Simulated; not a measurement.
# VO: settings compared

Launch command:

```bash
dft run input.yaml --threads 1 --pin off --max-ram 2560MiB --backend cpu --events-out ev --progress --plain --runs-dir out
```

The input file (plane waves):

```yaml
crystal:
  lattice:
    - [0.0, 2.16333107, 2.16333107]
    - [2.16333107, 0.0, 2.16333107]
    - [2.16333107, 2.16333107, 0.0]
  atoms:
    - { symbol: V, position: [0.0, 0.0, 0.0], spin: -2.3 }
    - { symbol: O, position: [0.5, 0.5, 0.5] }
kpoints:
  mp_grid: { grid: [7, 7, 7], shift: [0, 0, 0] }
magnetization:
  spin_polarized: true
scf:
  occupations: { method: gaussian, width: 0.02 }
hamiltonian:
  pseudopotentials: { kind: paw }
  xc: pbe
  hubbard:
    projectors: all-electron-ortho-atomic
    sites: [{ species: V, l: d, u_eff: 1.85 }]
basis:
  ecutwfc: 420
output:
  forces: true
  stress: true
  eigenvalues: true
```

Origin of the cell: a known structure type with other elements, at an estimated volume, so it need not be a known compound.

Output of this run (shortened):

```
V: projections on atomic orbitals take those of the free atom [Ne] 3s2 3p6 3d3 4s2, of charge +0.00 (hamiltonian.pseudopotentials.projection_atoms); the dataset's partial waves leave at most […]
O: projections on atomic orbitals take those of the free atom [He] 2s2 2p4, of charge +0.00 (hamiltonian.pseudopotentials.projection_atoms); the dataset's partial waves leave at most 1.9e-8 o […]
Pseudopotentials: kind: paw
Pseudopotential: V, paw, valence charge 13, recommended cutoff 420 eV (normal), V.paw
Pseudopotential: O, paw, valence charge 6, recommended cutoff 420 eV (normal), O.paw
Functional definition: PBE
  exchange = pbe_x(kappa = kappa, mu = beta*pi^2/3)
  correlation = pbe_c(beta = beta)
Crystal: 2 atoms, lattice volume = 20.249 Å³
Basis set: ecut = 420 eV, 411 PW (Γ), exchange–correlation on 48×48×48 points (8 copies of the dense FFT grid, shifted against one another)
Bands: 15, of which v1, the nominal top of the filled ones, is band 10 counted from 1 (9 counted from 0)
Symmetry: 48 space group operations
[… 8 lines left out …]
Initial density: superposition of atomic densities (chi_scale 0.1, normalization cell, long waves kept (reshape's long-wave potential 0.00 eV rms))
Starting moments: Σ|m| = 2.3 μB on 1 of 2 sites
Functional: x = pbe(κ = 0.804, μ = 0.219515), c = pbe(β = 0.066725)
SCF iter   1: F=—  HF=-3479.138204 eV  Δρ=1.18e-1  dr2=5.54e0  dr2_m=2.84e-1  M=-2.720 μB ∫|m|=2.842 μB
SCF iter   2: F=—  HF=-3478.714402 eV  Δρ=4.70e-2  dr2=7.11e-1  dr2_m=4.67e-2  M=-2.860 μB ∫|m|=2.888 μB  defer=27
SCF iter   3: F=—  HF=-3478.911306 eV  Δρ=2.59e-2  dr2=1.21e-1  dr2_m=1.26e-2  M=-2.896 μB ∫|m|=2.896 μB  defer=27
SCF iter   4: F=—  HF=-3479.114671 eV  Δρ=1.16e-2  dr2=1.08e-2  dr2_m=3.91e-3  M=-2.965 μB ∫|m|=2.967 μB  defer=27
SCF iter   5: F=—  HF=-3479.239193 eV  Δρ=2.21e-3  dr2=1.67e-3  dr2_m=1.61e-4  M=-2.965 μB ∫|m|=2.967 μB  defer=27
[… 4 lines left out …]
SCF iter  10: F=—  HF=-3479.370308 eV  Δρ=1.02e-3  dr2=5.16e-4  dr2_m=1.44e-5  M=-3.000 μB ∫|m|=3.003 μB  defer=27
SCF iter  11: F=—  HF=-3479.370201 eV  Δρ=1.60e-4  dr2=5.46e-6  dr2_m=1.22e-6  M=-3.000 μB ∫|m|=3.003 μB  defer=27
SCF iter  12: F=—  HF=-3479.370199 eV  Δρ=3.90e-5  dr2=6.12e-8  dr2_m=2.20e-7  M=-3.000 μB ∫|m|=3.003 μB
SCF iter  13: F=-3479.370199 eV  HF=-3479.370199 eV  Δρ=1.92e-5  dr2=1.90e-8  dr2_m=4.11e-8  M=-3.000 μB ∫|m|=3.003 μB
SCF iter  14: F=-3479.370199 eV  HF=-3479.370199 eV  Δρ=1.20e-6  dr2=6.99e-11  dr2_m=2.24e-10  M=-3.000 μB ∫|m|=3.003 μB
SCF 1 converged in 14 iterations: F = -3479.370199 eV  dr2 = 6.99e-11
SCF converged after 14 iterations
Magnetization: -3.0000 μB (8.0000 up, 11.0000 down)
Absolute magnetization: 3.0010 μB (∫|ρ↑−ρ↓|, with the PAW one-centre terms)
Spin contamination: 0.0045 ħ² per cell (⟨S²⟩ above its minimum at these occupations)
Per-site moments (μB) at R_I (Å): [(-2.270497, 0.892374), (-0.077230, 0.892374)]
Free energy (F): -3479.370199 eV
Harris-Foulkes:  -3479.370199 eV  (|F-HF|=2.13e-10)
Internal energy: -3479.370199 eV  (E = F + TS)
E sigma→0 (E₀):  -3479.370199 eV
Fermi energy:    15.489248 eV
--- Per-component energies (eV) ---
  E_band       = -138.016700
  E_kinetic    = 513.227920
  E_local      = -1194.096960  (includes V_loc(G=0)·N_el)
  E_nonlocal   = 10.646361
  E_hartree    = 517.035272
  E_xc         = -203.395400
  E_vxc        = -258.394041  (∫ρ·V_xc dr)
  E_hubbard    = 0.579278  (on-site DFT+U / exact-exchange correction)
  E_vhub       = -2.234304  (the Hubbard potential's part of the band-sum identity)
  E_paw        = -1276.438188  (= ΣΔE_a)
  E_vpaw       = -241.239387  (= ΣTr[D̂ρ^β])
  E_aug_tail   = 0.002800  (compensation charges beyond the density's cutoff)
  E_ewald      = -1846.931283
  E_smearing   = -0.000000  (= −TS)
  Σ components = -3479.370199   (vs F -3479.370199, Δ=0.00e0)
--- Forces (eV/Å), atoms counted from 1 ---
  atom   1  V     -0.000000     0.000000     0.000000
  atom   2  O      0.000000     0.000000    -0.000000
  max |Σ_I F_I| component: 0.0 eV/Å
--- Stress (GPa, compression-positive) ---
       13.617782      -0.000000      -0.000000
       -0.000000      13.617782       0.000000
        0.000000      -0.000000      13.617782
  P = ⅓ Tr σ = 13.6178 GPa (136.178 kbar)
Occupation matrices written to <dir>
```

The same input was run again with these changes:

1. `kpoints.mp_grid.shift` [0, 0, 0] → [0.5, 0.5, 0.5]
2. `hamiltonian.dispersion` default → d3bj
3. `scf.mixing.preconditioner` default → kerker
4. `scf.n_extra_bands` default → 1

```
 run        end  SCF iterations  P (GPa)  max force component (eV/Å)  moment (μB)  ΔE(σ→0) (meV/atom)
base  converged              14    13.62                       0.000         3.00                   0
   1  converged              15    13.61                       0.000         3.00               -0.06
   2  converged              14     7.80                       0.000         3.00                   –
   3  converged              16    13.62                       0.000         3.00                0.00
   4  converged              13    13.62                       0.000         3.00                0.00
```

Energies are compared only where functional, datasets, charge and starting cell are the same.

Caveats of the base run: one start, so the magnetic state may not be the lowest.

Run 1: the k mesh keeps only part of the crystal's symmetry.
Run 4: the k mesh is coarse if the cell is a metal.

The base run ran for 4.6 s on 1 thread of Arm Neoverse N1, with other jobs on the host, peak memory 0.29 GiB, from the program's own first density.
